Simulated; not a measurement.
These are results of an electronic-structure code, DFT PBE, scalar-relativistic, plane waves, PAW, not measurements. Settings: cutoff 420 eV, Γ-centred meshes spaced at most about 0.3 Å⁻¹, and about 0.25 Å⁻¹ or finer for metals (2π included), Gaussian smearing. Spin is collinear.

These are static total energies at zero pressure.

Two forms of TiSn5 were relaxed alike.

A. (parallel moments up to 2.0 μB)

```
CELL_PARAMETERS angstrom
5.92889 0.00000 0.00000
-2.96444 5.13457 0.00000
0.00000 0.00000 5.76593
ATOMIC_POSITIONS crystal
Ti 0.00000 0.00000 0.00000
Sn 0.33333 0.66667 0.00000
Sn 0.66667 0.33333 0.00000
Sn 0.50000 0.00000 0.50000
Sn 0.50000 0.50000 0.50000
Sn 0.00000 0.50000 0.50000
```

B. (parallel moments up to 1.8 μB)

```
CELL_PARAMETERS angstrom
0.00000 4.34265 4.34265
4.34265 0.00000 4.34265
4.34265 4.34265 0.00000
ATOMIC_POSITIONS crystal
Ti 0.00000 0.00000 0.00000
Sn 0.75000 0.75000 0.75000
Sn 0.37460 0.37460 0.87620
Sn 0.37460 0.87620 0.37460
Sn 0.87620 0.37460 0.37460
Sn 0.37460 0.37460 0.37460
```

Question: Which form is favoured at zero pressure, and by what margin per atom?

Answer: B is lower, by 86 meV/atom. A has space group P6/mmm (No. 191), 29.3 Å³/atom and no gap on its mesh; B has space group F-43m (No. 216), 27.3 Å³/atom and no gap. Counting all near atoms (those within 1.25 times the shortest distance at each site; a plus sign parts nearer from farther groups; a slash parts the counts of unlike sites), A has Ti 6+12, Sn 4+4/12 and B has Ti 16, Sn 6+6/16. The denser one is the lower, and pressure would at first widen the difference. Even the lower one lies +0.36 eV/atom against the reference forms of the elements (uncorrected), so neither is stable at this level. In A, Ti is surrounded by 6 Sn at 3.42 Å; around Sn on a site of symmetry -6m2 lie 9 Sn at 3.35–3.42 Å and 3 Ti at 3.42 Å; Sn on a site of symmetry mmm is surrounded by 4 Sn at 2.96 Å and 4 Sn at 3.35 Å. In B, around Ti lie 16 Sn at 3.60–3.76 Å; around Sn on a site of symmetry -43m lie 12 Sn at 3.60 Å and 4 Ti at 3.76 Å; around Sn on a site of symmetry 3m lie 6 Sn at 3.06–3.08 Å, 3 Ti at 3.60 Å and 3 Sn at 3.60 Å. Both come from invented guesses. The lowest form computed isn't among them: it has space group R-3m (No. 166), 26.4 Å³/atom and lies 178 meV/atom below the best shown.

The magnetic state reached may not be the lowest. Cells relaxed within their symmetry can be saddle points. Some candidate types were left out of the draw beforehand, so a known form may be missing.
